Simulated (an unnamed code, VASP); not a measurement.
# Cross-check of Si (silicene, 1 layer) between VASP and the unnamed code

Wanted: the spread between two codes on one cell, functional and k mesh. The structure shown is the end of the unnamed-code relaxation below.

Program: the unnamed code. Level of theory: plane waves, with VASP 6.6.1 beside it; PBE. Results are calculated unless marked as measured.

## Step 1: Set-up

The cell holds 2 atoms: 2 Si. Cell: a = 3.870 Å, b = 3.870 Å, c = 22.450 Å, α = 90.0°, β = 90.0°, γ = 120.0°. Vacuum lies along c.

## Step 2: unnamed code: relaxation, PBE

The unnamed code runs on its default PAW (the set named soft_2) files.

This run makes the geometry at which the two programs are then compared.

Input file input.yaml:

```yaml
crystal:
  lattice:
    - [3.87, 0.0, 0.0]
    - [-1.935, 3.3515183126, 0.0]
    - [0.0, 0.0, 22.45]
  atoms:
    - { symbol: Si, position: [0.6666666667, 0.3333333333, 0.4899777283] }
    - { symbol: Si, position: [0.3333333333, 0.6666666667, 0.5100222717] }
kpoints:
  mp_grid: { grid: [12, 12, 1] }
hamiltonian:
  xc: pbe
scf:
  occupations: { method: fermi_dirac, width: 0.05 }
  convergence: { dr2_threshold: 1.0e-08 }
efield:
  axis: 3
  dipole_correction: true
  ramp_position: 0.97
  ramp_width: 0.04
relax:
  f_tol: 0.01
  cell: { fix: [c, alpha, beta] }
output:
  write_potential: true
  write_density: true
  volumetric_format: npy
```

The run is started by

```
> dft run input.yaml --threads 2 --pin off --max-ram 4096MiB --backend cpu --events-out ev --progress --plain --runs-dir out
```

Numbers of over 12 decimals in the logs are rounded to 6 here.

What it wrote:

```text
Warning: relax.cell: scf.convergence.dr2_threshold = 1e-8 eV is looser than the 2e-10 eV advised for a relaxation that steers and ends on the stress (1e-10 eV for each atom of the cell: 2). What an SCF threshold leaves in a stress goes as its square root, and in the free energy as the threshold itself, and one threshold admits the most on a small cell: [figures from the program's tests cut] Set scf.convergence.dr2_threshold to 2e-10 eV or tighter. The threshold is an SCF's pass mark: one that does not reach it within its budget of iterations ends unconverged, or closes short of it on a stop that the run arms, and scf.convergence.dr2_threshold's page says what that costs each kind of run
Engine: dft, aarch64-unknown-linux-gnu
Pseudopotentials: kind: paw
Pseudopotential: Si, paw, valence charge 4, recommended cutoff 420 eV (normal), Si.paw
Functional definition: PBE
  parameter kappa = 0.804
  parameter beta = 0.066725
  exchange = pbe_x(kappa = kappa, mu = beta*pi^2/3)
  correlation = pbe_c(beta = beta)
Crystal: 2 atoms, lattice volume = 291.185 Å³
Basis set: ecut = 420 eV, 5751 PW (Γ), exchange–correlation on 54×54×320 points (8 copies of the dense FFT grid, shifted against one another)
Bands: 8, of which v1, the nominal top of the filled ones, is band 4 counted from 1 (3 counted from 0)
Symmetry: 6 space group operations
k-points: 19 of 144 (time reversal used)
Non-local potential: Si, projectors of the file, l = 0: 2, l = 1: 2, l = 2: 2
PAW form: soft (Blöchl's): semilocal exchange-correlation on the pseudo side does not see the compensation charge
PAW one-centre angular grid: Si, 110 points (default); XC on 64 Gauss nodes
Initial density: superposition of atomic densities (neutral atoms: chi_scale 0, normalization atom), corrected by the library's trained network
Initial wavefunctions: pseudopotential atomic-orbital guess
Functional: x = pbe(κ = 0.804, μ = 0.219515), c = pbe(β = 0.066725)
SCF iter   1: F=—  HF=-1270.335467 eV  |F-HF|=—  |Δ(HF+E_count)|=         —  Δρ=6.48e-4  dr2=1.78e-3  ethr=1.77e-3  p=-0.000 e·Å  D=-2.60e-7 V/Å  ΔV_dip=0.00 eV  dr2_dipole=7.02e-9  V_vac-E_F(+/−)=4.67/4.67 eV  ⟨swp⟩=8.7  Hψ=1688  notcnv=0
efield: sawtooth ramp at fractional position 0.9700 (set: `efield.ramp_position`, or a place that a band, a saddle search or an elastic batch's reference lends), width 0.0400; the density the first Hamiltonian is built on has a dipole p = -0.000 e·Å; the dipole correction subtracts the counter field D = -2.60e-7 V/Å, which shifts the + side's vacuum level by +0.00 eV against the − side's; the planar-averaged density in the ramp window peaks in size at 4.6e-7 e/Å³
preconditioner: auto → LDOS  [metal: Δε(μ)=0.556 eV  Ē_g=8.396 eV  σ=0.050 eV  W_gap=0.50  n_scr=10 (ndim 8)  ℏωp=6.2 eV  f_vac=0.763  D(μ)=0.28/eV (n_scr^D=2)  β→1.0]
SCF iter   2: F=—  HF=-1270.340321 eV  |F-HF|=—  |Δ(HF+E_count)|=   4.85e-3  Δρ=1.16e-4  dr2=4.33e-5  ethr=2.23e-5  p=0.000 e·Å  D=4.33e-5 V/Å  ΔV_dip=-0.00 eV  dr2_dipole=5.01e-8  V_vac-E_F(+/−)=4.59/4.60 eV  ⟨swp⟩=3.3  Hψ=462  notcnv=0
SCF iter   3: F=—  HF=-1270.340337 eV  |F-HF|=—  |Δ(HF+E_count)|=   1.59e-5  Δρ=2.26e-5  dr2=3.24e-6  ethr=5.42e-7  p=-0.000 e·Å  D=-5.37e-5 V/Å  ΔV_dip=0.00 eV  dr2_dipole=8.89e-8  V_vac-E_F(+/−)=4.60/4.60 eV  ⟨swp⟩=2.1  Hψ=236  notcnv=0
SCF iter   4: F=—  HF=-1270.340338 eV  |F-HF|=—  |Δ(HF+E_count)|=   8.14e-7  Δρ=8.69e-6  dr2=1.02e-6  ethr=4.04e-8  p=0.000 e·Å  D=6.46e-5 V/Å  ΔV_dip=-0.00 eV  dr2_dipole=1.25e-7  V_vac-E_F(+/−)=4.60/4.60 eV  ⟨swp⟩=2.2  Hψ=223  notcnv=0
SCF iter   5: F=—  HF=-1270.340338 eV  |F-HF|=—  |Δ(HF+E_count)|=   3.35e-9  Δρ=3.44e-6  dr2=1.14e-7  ethr=1.27e-8  p=-0.000 e·Å  D=-2.06e-5 V/Å  ΔV_dip=0.00 eV  dr2_dipole=1.24e-8  V_vac-E_F(+/−)=4.60/4.60 eV  ⟨swp⟩=2.2  Hψ=191  notcnv=0
SCF iter   6: F=-1270.340338 eV  HF=-1270.340338 eV  |F-HF|=8.32e-9  |Δ(HF+E_count)|=   2.91e-8  Δρ=1.08e-6  dr2=8.76e-9  ethr=1.25e-10  p=-0.000 e·Å  D=-5.26e-6 V/Å  ΔV_dip=0.00 eV  dr2_dipole=8.50e-10  V_vac-E_F(+/−)=4.60/4.60 eV  ⟨swp⟩=7.9  Hψ=920  notcnv=0
SCF 1 converged in 6 iterations: F = -1270.340338 eV  dr2 = 8.76e-9
  greatest PAW one-centre occupation: 0.650 electrons in one spin orbital (limit 2), on the Si atom at site 0 (counted from 0), in its partial waves of l = 0
relax step   1: F+E_penalty+E_count = -1270.34033778 eV  Δ(F+E_penalty+E_count) = +0.000e0 eV  max|allowed force component| = 1.670e-3 eV/Å  Δτ_max = 0.0000 Å  P = -0.011 GPa  Ω = 291.185 Å³  fix = [c, alpha, beta]  reactions: c +0.000 GPa  (6 SCF iters, accepted)
Initial density: handed on by an earlier stage of this run
Initial wavefunctions: pseudopotential atomic-orbital guess (no wavefunctions were taken with the density)
iter 1 solved again at ethr=7.51e-7 eV; its pass at ethr=3.10e-3 eV (dr2=6.01e-5 eV) is discarded
SCF iter   1: F=—  HF=-1270.340339 eV  |F-HF|=—  |Δ(HF+E_count)|=         —  Δρ=1.14e-6  dr2=9.15e-9  ethr=7.51e-7  p=-0.000 e·Å  D=-5.26e-6 V/Å  ΔV_dip=0.00 eV  dr2_dipole=8.19e-10  V_vac-E_F(+/−)=4.60/4.60 eV  ⟨swp⟩=3.7  Hψ=2185  notcnv=0
efield: sawtooth ramp at fractional position 0.9700 (set: `efield.ramp_position`, or a place that a band, a saddle search or an elastic batch's reference lends), width 0.0400; the density the first Hamiltonian is built on has a dipole p = -0.000 e·Å; the dipole correction subtracts the counter field D = -5.26e-6 V/Å, which shifts the + side's vacuum level by +0.00 eV against the − side's; the planar-averaged density in the ramp window peaks in size at 6.1e-9 e/Å³
eigensolver tolerance schedule: the retry pair's looser diagonalisation over-reported the residual by 6567.19 of it (diagonalisation noise at an unbounded share of the residual, at the tolerance the schedule requests for it); recorded, not acted on — ethr = c·dr2/N_el stays at c = 1.0e-1
preconditioner: auto → LDOS  [insulator: Δε(μ)=0.555 eV  Ē_g=8.403 eV  σ=0.050 eV  W_gap=0.50  n_scr=10 (ndim 8)  ℏωp=6.2 eV  f_vac=0.747  D(μ)=0.28/eV (n_scr^D=2)  ε∞_Penn≈1.5  β→1.0]
SCF iter   2: F=—  HF=-1270.340338 eV  |F-HF|=—  |Δ(HF+E_count)|=   1.55e-6  Δρ=1.15e-6  dr2=1.86e-8  ethr=1.14e-10  p=0.000 e·Å  D=8.78e-6 V/Å  ΔV_dip=-0.00 eV  dr2_dipole=2.29e-9  V_vac-E_F(+/−)=4.60/4.60 eV  ⟨swp⟩=14.7  Hψ=1415  notcnv=0
SCF iter   3: F=-1270.340338 eV  HF=-1270.340338 eV  |F-HF|=4.77e-11  |Δ(HF+E_count)|=  8.43e-10  Δρ=3.42e-7  dr2=7.42e-10  ethr=1.14e-10  p=-0.000 e·Å  D=-1.48e-6 V/Å  ΔV_dip=0.00 eV  dr2_dipole=6.54e-11  V_vac-E_F(+/−)=4.60/4.60 eV  ⟨swp⟩=7.2  Hψ=878  notcnv=0
SCF 2 converged in 3 iterations: F = -1270.340338 eV  dr2 = 7.42e-10
relax step   2: F+E_penalty+E_count = -1270.34033779 eV  Δ(F+E_penalty+E_count) = -5.390e-9 eV  max|allowed force component| = 1.673e-3 eV/Å  Δτ_max = 0.0000 Å  P = -0.011 GPa  Ω = 291.185 Å³  fix = [c, alpha, beta]  reactions: c +0.000 GPa  stress off target by 1.64e-2 GPa on what of the cell is left free  SCF on the basis re-selected at this cell (its energy is not comparable with the rows above)  (3 SCF iters)
basis re-selected at this cell: Δ(F+E_penalty+E_count) = -5.390e-9 eV, ΔP = -0.000 GPa vs the last step (what re-selecting the basis moved, of the pressure what is left beyond the Pulay correction that the steps carried, after the strain that the cell walked since its last selection, with what the two solves' SCF thresholds leave and, on support functions, any second-order correction that the steps lacked; it is no m [...]
SCF converged after 3 iterations
Free energy (F): -1270.340338 eV
Harris-Foulkes:  -1270.340338 eV  (|F-HF|=4.77e-11)
Internal energy: -1270.338407 eV  (E = F + TS)
E sigma→0 (E₀):  -1270.339373 eV
Entropy (-TS):   -0.001930 eV (-0.965 meV/atom)
Fermi energy:    -3.069816 eV
Dipole field:    D = 0.000008 V/Å  (p = 0.000012 e·Å, saw-weighted, corrected)
Work function:   Φ+ = 4.5984 eV   Φ− = 4.5986 eV
Levels:          The Fermi level and band energies are counted from a zero that moves with the ramp; work functions are not
--- Per-component energies (eV) ---
  E_band       = -64.104558
  E_kinetic    = 77.629038
  E_local      = -1403.280637  (includes V_loc(G=0)·N_el)
  E_nonlocal   = 52.280383
  E_hartree    = 652.384994
  E_xc         = -108.462757
  E_vxc        = -90.789676  (∫ρ·V_xc dr)
  E_paw        = -1025.327797  (= ΣΔE_a)
  E_vpaw       = -4.713404  (= ΣTr[D̂ρ^β])
  E_aug_tail   = 0.000013  (compensation charges beyond the density's cutoff)
  E_efield     = 0.000000  (sawtooth field / dipole correction)
  E_vefield    = -0.000014  (∫n·V_field dr)
  E_ewald      = 484.438356
  E_smearing   = -0.001930  (= −TS)
  E_closure    = -0.000000  (closes the sum)
  Σ components = -1270.340338   (vs F -1270.340338, Δ=0.00e0)
--- Forces (eV/Å), atoms counted from 1 ---
  atom   1  Si     0.00000000    -0.00000000    -0.00168064
  atom   2  Si    -0.00000000     0.00000000     0.00166592
  max |Σ_I F_I| component: 1.47e-5 eV/Å
--- Stress (GPa, compression-positive) ---
       -0.016447      -0.000000      -0.000000
       -0.000000      -0.016447       0.000000
       -0.000000       0.000000       0.000381
  P = ⅓ Tr σ = -0.0108 GPa (-0.108 kbar)
--- Band table (eV; the first three rows and the last of 19) ---
  k-point 0: bands = ["-14.1543", "-6.2285", "-4.3386", "-4.3386", "-1.2233", "-0.4871", "-0.1030", "-0.1030"]
  k-point 1: bands = ["-14.0734", "-6.1739", "-4.9442", "-4.4818", "-0.8173", "-0.4331", "-0.0254", "0.1961"]
  k-point 2: bands = ["-13.8327", "-6.3805", "-5.7199", "-4.8108", "-0.9749", "-0.3112", "0.9870", "1.0159"]
  k-point 18: bands = ["-10.9088", "-10.9088", "-7.5391", "-3.0698", "-3.0698", "0.9431", "2.5719", "3.0113"]
--- Relaxed structure (1 steps of the walk, 1 accepted, 1 SCFs on fresh bases) ---
  F+E_penalty+E_count = -1270.34033779 eV   max|allowed force component| = 1.673e-3 eV/Å   (the final SCF, on the basis selected at the relaxed cell)
  cell:  # Å, volume = 291.1849 Å³
    - [3.870000, 0.0, 0.0]
    - [-1.935000, 3.351518, 0.0]
    - [0.0, 0.0, 22.45]
  atoms:
    - { symbol: Si, position: [0.666667, 0.333333, 0.489978] }
    - { symbol: Si, position: [0.333333, 0.666667, 0.5100222717] }
```

Wall time 6.7 s (2 threads of Arm Neoverse V1, shared host); peak memory 0.43 GiB.

In the SCF lines HF is the Harris–Foulkes energy and dr2 the Hartree energy of the density residual, in eV; the loop may stop once dr2 is under the threshold and the program's other checks hold. Hψ counts applications of the Hamiltonian.

## Step 3: VASP: single point, PBE

The same cell, functional, mesh and smearing now go to VASP, with its own data sets.

Lines of VASP's logs that name or quote its potential files are left out.

Input file INCAR:

```
SYSTEM = Si
PREC = Accurate
ENCUT = 500
EDIFF = 1E-06
NELM = 120
ISMEAR = -1
SIGMA = 0.05
LREAL = .FALSE.
ALGO = Normal
GGA = PE
NBANDS = 10
LORBIT = 11
LWAVE = .FALSE.
LCHARG = .FALSE.
ISIF = 2
LDIPOL = .TRUE.
IDIPOL = 3
DIPOL = 0.5 0.5 0.5
LVHAR = .TRUE.
LASPH = .TRUE.
GGA_COMPAT = .FALSE.
NELMDL = -8
```

Input file POSCAR:

```
Si
1.0
    3.8700000000      0.0000000000      0.0000000000
   -1.9350000000      3.3515183126      0.0000000000
    0.0000000000      0.0000000000     22.4500000000
Si
2
Direct
    0.6666666667      0.3333333333      0.4899777283
    0.3333333333      0.6666666667      0.5100222717
```

Input file KPOINTS:

```
Automatic mesh
0
Gamma
12 12 1
0 0 0
```

Potentials, in the order of the species: Si (PBE family, release 64).

The run is started by

```
> mpirun -np 1 vasp_std
```

What it wrote:

```text
[banner, memory and clock lines left out]
running    1 mpi-ranks, on    1 nodes
 distrk:  each k-point on    1 cores,    1 groups
 distr:  one band on    1 cores,    1 groups

 POSCAR found type information on POSCAR Si
 POSCAR found :  1 types and       2 ions
 LDA part: xc-table for (Slater+PW92), standard interpolation
 POSCAR, INCAR and KPOINTS ok, starting setup
 FFT: planning ... GRIDC
 FFT: planning ... GRID_SOFT
 FFT: planning ... GRID
 WAVECAR not read
 entering main loop
       N       E                     dE             d eps       ncg     rms          rms(c)
DAV:   1     0.355028809617E+02    0.35503E+02   -0.21665E+03   380   0.476E+02
DAV:   2    -0.689799699713E+01   -0.42401E+02   -0.39776E+02   576   0.789E+01
DAV:   3    -0.982285435767E+01   -0.29249E+01   -0.29192E+01   534   0.245E+01
DAV:   4    -0.987369295670E+01   -0.50839E-01   -0.50821E-01   582   0.412E+00
DAV:   5    -0.987403104553E+01   -0.33809E-03   -0.33807E-03   608   0.363E-01
DAV:   6    -0.987403530412E+01   -0.42586E-05   -0.42589E-05   548   0.351E-02
DAV:   7    -0.987403548091E+01   -0.17680E-06   -0.17662E-06   620   0.549E-03
DAV:   8    -0.987403548478E+01   -0.38661E-08   -0.38656E-08   558   0.708E-04    0.463E+00
DAV:   9    -0.967492870867E+01    0.19911E+00   -0.13994E-01   468   0.160E+00    0.275E+00
DAV:  10    -0.956937681066E+01    0.10555E+00   -0.31618E-01   508   0.249E+00    0.247E-01
DAV:  11    -0.956821521567E+01    0.11616E-02   -0.19482E-02   548   0.770E-01    0.146E-01
DAV:  12    -0.956796828465E+01    0.24693E-03   -0.59680E-04   604   0.128E-01    0.115E-01
DAV:  13    -0.956698896641E+01    0.97932E-03   -0.75475E-04   524   0.105E-01    0.454E-02
DAV:  14    -0.956673577260E+01    0.25319E-03   -0.22317E-04   588   0.614E-02    0.346E-02
DAV:  15    -0.956769060429E+01   -0.95483E-03   -0.48662E-04   422   0.826E-02    0.667E-02
DAV:  16    -0.956767489290E+01    0.15711E-04   -0.25627E-05   560   0.234E-02    0.297E-02
DAV:  17    -0.956808460429E+01   -0.40971E-03   -0.16302E-05   490   0.181E-02    0.175E-02
DAV:  18    -0.956820632771E+01   -0.12172E-03   -0.11511E-05   492   0.125E-02    0.180E-02
DAV:  19    -0.956830434874E+01   -0.98021E-04   -0.75520E-06   480   0.977E-03    0.541E-03
DAV:  20    -0.956831181490E+01   -0.74662E-05   -0.31208E-07   594   0.246E-03    0.154E-03
DAV:  21    -0.956833520146E+01   -0.23387E-04   -0.16841E-06   426   0.365E-03    0.143E-03
DAV:  22    -0.956833588052E+01   -0.67906E-06   -0.13749E-08   590   0.507E-04
   1 F= -.95683359E+01 E0= -.95673706E+01  d E =-.193046E-02
```

From OUTCAR (step 3):

```text
ion  position               nearest neighbor table
   1  0.667  0.333  0.490-   2 2.28   2 2.28   2 2.28
   2  0.333  0.667  0.510-   1 2.28   1 2.28   1 2.28

  LATTYP: Found a hexagonal cell.
 ALAT       =     3.8700000000
 C/A-ratio  =     5.8010335917

 Subroutine GETGRP returns: Found 12 space group operations
 (whereof 12 operations were pure point group operations)

The static configuration has the point symmetry D_3d.

 Found     19 irreducible k-points:

   k-points           NKPTS =     19   k-points in BZ     NKDIM =     19   number of bands    NBANDS=     10

   dimension x,y,z NGX =    28 NGY =   28 NGZ =  168
   dimension x,y,z NGXF=    56 NGYF=   56 NGZF=  336

   ENCUT  =  500.0 eV  36.75 Ry    6.06 a.u.   7.06  7.06 40.93*2*pi/ulx,y,z

   NELECT =       8.0000    total number of electrons

 k-points in reciprocal lattice and weights: Automatic mesh
   0.00000000  0.00000000  0.00000000       0.007
   0.08333333 -0.00000000  0.00000000       0.042
   0.16666667 -0.00000000  0.00000000       0.042
   0.25000000 -0.00000000  0.00000000       0.042
   0.33333333 -0.00000000  0.00000000       0.042
   0.41666667 -0.00000000  0.00000000       0.042
   0.50000000 -0.00000000  0.00000000       0.021
   0.08333333  0.08333333  0.00000000       0.042
   0.16666667  0.08333333  0.00000000       0.083
[...]
0.33333333  0.25000000  0.00000000       0.083
   0.33333333  0.33333333  0.00000000       0.014

 dipolmoment           0.000000      0.000000      0.000000 electrons x Angstroem

 average (electrostatic) potential at core
       1 -92.6047       2 -92.6047

 E-fermi :  -3.1284

 k-point     1 :       0.0000    0.0000    0.0000
  band No.  band energies     occupation
      1     -14.2033      2.00000
      2      -6.2873      2.00000
      3      -4.3897      2.00000
      4      -4.3897      2.00000
      5      -1.2690      0.00000
      6      -0.5432      0.00000
      7      -0.1529      0.00000
      8      -0.1529      0.00000
      9       1.2272      0.00000
    ...

 k-point     2 :       0.0833   -0.0000    0.0000
  band No.  band energies     occupation
      1     -14.1225      2.00000
      2      -6.2330      2.00000
      3      -4.9944      2.00000
      4      -4.5328      2.00000
      5      -0.8642      0.00000
      6      -0.4894      0.00000
      7      -0.0753      0.00000
      8       0.1461      0.00000
      9       1.3178      0.00000
    ...

 k-point     3 :       0.1667   -0.0000    0.0000
  band No.  band energies     occupation
      1     -13.8818      2.00000
      2      -6.4352      2.00000
      3      -5.7737      2.00000
      4      -4.8614      2.00000
      5      -1.0246      0.00000
      6      -0.3682      0.00000
      7       0.9368      0.00000
      8       0.9669      0.00000
      9       1.5857      0.00000
    ...

  Total       -0.0481122     -0.0481122     -0.0054475     -0.0000000      0.0000000      0.0000000
  in kB       -0.2647263     -0.2647263     -0.0299738     -0.0000000      0.0000000      0.0000000
  external PRESSURE =      -0.1864755 kB  Pullay stress =       0.0000000 kB

  energy-cutoff  :      500.00
  volume of cell :      291.18
      direct lattice vectors                 reciprocal lattice vectors
     3.870000000  0.000000000  0.000000000     0.258397933  0.149186116  0.000000000
    -1.935000000  3.351518313  0.000000000     0.000000000  0.298372232  0.000000000
     0.000000000  0.000000000 22.450000000     0.000000000  0.000000000  0.044543430

 POSITION                                       TOTAL-FORCE (eV/Angst)
 -----------------------------------------------------------------------------------
      1.93500      1.11717     11.00000        -0.000000      0.000000      0.004341
     -0.00000      2.23435     11.45000         0.000000     -0.000000     -0.004341
 -----------------------------------------------------------------------------------
    total drift:                               -0.000000     -0.000000      0.000000

  FREE ENERGIE OF THE ION-ELECTRON SYSTEM (eV)
  ---------------------------------------------------
  free  energy   TOTEN  =        -9.5683358805 eV

  energy  without entropy=       -9.5664054160  energy(sigma->0) =       -9.56737065

 vacuum level on the upper side and lower side of the slab         1.473         1.473

 total charge
# of ion       s       p       d       tot
------------------------------------------
    1        0.777   0.900   0.000   1.677
    2        0.777   0.900   0.000   1.677
--------------------------------------------------
tot          1.554   1.801   0.000   3.354

[... 3 further parts left out ...]
```

## Step 4: Side by side

Known differences besides the potentials themselves: the cutoff is 420 eV in the unnamed code and 500 eV in VASP; the unnamed code's pressure holds a Pulay correction, VASP's none. Total energies have different zeros and are not compared.

Both answers:

```
                                   quantity  unnamed  VASP  difference
                             pressure (GPa)   -0.01  -0.02       +0.01
 work function, lower of the two faces (eV)    4.60   4.60        0.00
work function, higher of the two faces (eV)    4.60   4.60        0.00
```

The largest component of a force difference here is 6 meV/Å. Where the cell holds vacuum, a pressure given here is an average over it and none of the material.

## Step 5: Results

```
difference in work function, lower of the two faces (single point, PBE) : -0.0030 eV
```

What this shows: The difference in work function, lower of the two faces is -0.0030 eV (single point, PBE). Such differences can come from data sets, numerical settings and the points named under the comparisons, not from the functional's error against experiment.

[Lines on the potential files, build, host, timing and source positions are cut from VASP's logs without a mark.]

[Logs are printed without paths, hosts, clocks, repeated set-up lines and the standing remarks that a program may print on its own settings, such as how far it seeks lower states.]

[Hosts, paths, dates, database ids (printed as entryN), source tags and the programs' standing remarks are cut or masked in the printed files.]

[VASP runs that did not converge can be left out without a line of their own.]
